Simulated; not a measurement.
The cell is an ordered 6-atom cell of AlIn2As3 on the zincblende lattice (I-4m2); cell and atoms were relaxed with r2SCAN. Space group I-4m2 (No. 119), tetragonal; a = 4.210 Å, c = 17.912 Å in the conventional setting, 26.46 Å³ an atom. Around Al lie 4 As at 2.49 Å; around As lie 2 Al at 2.49 Å and 2 In at 2.63 Å; around In lie 4 As at 2.62–2.63 Å; around As lie 4 In at 2.62 Å.

```
Al As In
1.0
    -2.10515    2.10515    8.95590
     2.10515   -2.10515    8.95590
     2.10515    2.10515   -8.95590
Al As In
1 3 2
Cartesian
  0.0000 0.0000 0.0000
  2.1052 0.0000 7.6268
  0.0000 2.1052 4.4779
  2.1052 0.0000 1.3291
  0.0000 0.0000 6.0437
  0.0000 0.0000 11.8681
```

4 runs of the program on this cell differ in the functional (and in the settings that go with it). Levels are in eV from each run's valence top; v1 is the last filled band, c1 the first empty one.

Run A, mean stress 0.0 GPa (compression positive):
```
point     v5     v3     v1    c1    c2    c3
    Γ  -1.67  -0.21   0.00  0.78  2.07  2.31
    X  -2.88  -2.75  -2.30  1.80  2.26  3.38
    P  -2.89  -2.52  -2.39  2.23  2.29  2.45
    N  -2.34  -0.99  -0.73  1.57  2.72  3.00
```

Run B, mean stress 0.0 GPa (compression positive):
```
point     v5     v3     v1    c1    c2    c3
    Γ  -1.77  -0.21   0.00  1.05  2.37  2.60
    X  -3.05  -2.91  -2.44  2.07  2.61  3.70
    P  -3.05  -2.67  -2.54  2.52  2.58  2.82
    N  -2.47  -1.05  -0.77  1.88  3.06  3.39
```

Run C, mean stress +2.0 GPa (compression positive):
```
point     v5     v3     v1    c1    c2    c3
    Γ  -1.63  -0.22   0.00  0.30  1.76  1.98
    X  -2.78  -2.68  -2.23  1.50  1.96  3.03
    P  -2.82  -2.45  -2.32  1.92  1.99  2.14
    N  -2.30  -0.96  -0.71  1.18  2.32  2.62
```

Run D, mean stress -0.1 GPa (compression positive):
```
point     v5     v3     v1    c1    c2    c3
    Γ  -1.83  -0.20   0.00  1.60  3.00  3.23
    X  -3.13  -2.99  -2.49  2.70  3.26  4.35
    P  -3.13  -2.73  -2.59  3.15  3.22  3.47
    N  -2.54  -1.07  -0.80  2.49  3.71  4.04
```

Task: Match the runs to PBE, r2SCAN, HSE06, PBE0.

Result: A is r2SCAN, B is HSE06, C is PBE, D is PBE0. In order of the gap: PBE 0.30, r2SCAN 0.78, HSE06 1.05, PBE0 1.60 eV.

Values at 0 K without nuclear motion; spin polarisation is off, and the phase may be a hypothetical one.

No spin-orbit coupling is included; it can move band edges with weight on the heavy atoms by tenths of an eV.

The stress of a hybrid is loosely converged in these runs.

Wall times with 6 atoms in the input: PBE band structure, 23 s on 2 threads; r2SCAN single point, 44 s on 2 threads; PBE relaxation, 58 s on 2 threads; r2SCAN relaxation, 1.9 min on 2 threads; PBE0 single point, 2.8 min on one NVIDIA H100 GPU, with 2 threads; HSE06 single point, 3.1 min on one NVIDIA H100 GPU, with 2 threads. They ran on 2 threads of AMD EPYC 7R13 (Zen 3), plus one NVIDIA H100 GPU for 2 of the runs. Each time covers all that its run computed. The hosts were shared with other jobs. The program was a development build.
